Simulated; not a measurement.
A run of the program is set up as follows.

File input:

```
crystal:
  lattice:
    - [3.05152, 0.0, 0.0]
    - [-1.52576, 2.64269, 0.0]
    - [0.0, 0.0, 2.87834]
  atoms:
    - { symbol: Ta, position: [0.66667, 0.33333, 0.0] }
    - { symbol: C, position: [0.33333, 0.66667, 0.5] }
hamiltonian:
  xc: { exchange: pbe, correlation: pbe, exx: { coeff: 0.25, omega: 0.3 } }
  pseudopotentials: { kind: paw }
kpoints:
  mp_grid: { grid: [5, 5, 5] }
  band_path:
    path:
      - [[0.0, 0.0, 0.0], [0.5, 0.0, 0.0], [0.3333333333, 0.3333333333, 0.0], [0.0, 0.0, 0.0], [0.0, 0.0, 0.5], [0.5, 0.0, 0.5], [0.3333333333, 0.3333333333, 0.5], [0.0, 0.0, 0.5]]
      - [[0.5, 0.0, 0.5], [0.5, 0.0, 0.0]]
      - [[0.3333333333, 0.3333333333, 0.0], [0.3333333333, 0.3333333333, 0.5]]
    npoints: 4
scf:
  occupations: { method: fermi_dirac, width: 0.05 }
  n_extra_bands: 6
output:
  forces: true
  stress: true
  eigenvalues: true
  fatbands: false
```

**Question.** Estimate the pressure.

**Answer.** -4.9 GPa.

**Question.** Estimate the band gap on the k mesh.

**Answer.** None (metal or under the smearing width).

Levels at the corners of the path, in eV from the Fermi level:
```
point  band 5  band 6  band 7  band 8  band 9  band 10  band 11  band 12
    Γ  -14.53   -2.83   -2.56   -2.56    1.06     5.58     5.58     6.42
    M  -11.32   -6.48   -2.17   -2.16    0.02     4.67     6.31     6.34
    K  -10.69   -5.74   -3.99   -2.07    2.35     2.94     3.24     5.03
    Γ  -14.53   -2.83   -2.56   -2.56    1.06     5.58     5.58     6.42
    A  -10.47   -8.06   -1.11   -1.11    1.20     1.20     5.79     5.79
    L  -11.29   -5.64   -3.54   -3.49    1.23     6.34     7.71     7.89
    H  -11.05   -6.38   -4.77   -0.91    0.80     6.26     7.86     9.37
    A  -10.47   -8.06   -1.11   -1.11    1.20     1.20     5.79     5.79
    L  -11.29   -5.64   -3.54   -3.49    1.23     6.34     7.71     7.89
    M  -11.32   -6.48   -2.17   -2.16    0.02     4.67     6.31     6.34
    K  -10.69   -5.74   -3.99   -2.07    2.35     2.94     3.24     5.03
    H  -11.05   -6.38   -4.77   -0.91    0.80     6.26     7.86     9.37
```

Caveat: the k mesh is coarse (spacing up to 0.48 Å⁻¹), so the values aren't converged, least of all with exact exchange; spin-orbit coupling is left out, which moves the levels of the heavy elements; the PAW data sets come from PBE, with cores solved anew for the run's functional, which leaves a small shift of forces and pressure; the thresholds are loose for stress.

Time and hardware: the HSE03 band structure behind this (2 atoms in its input) needed 23 s on one NVIDIA H100 GPU, with 2 threads of AMD EPYC 7R13 (Zen 3). The host was shared with other jobs. The program was a development build.
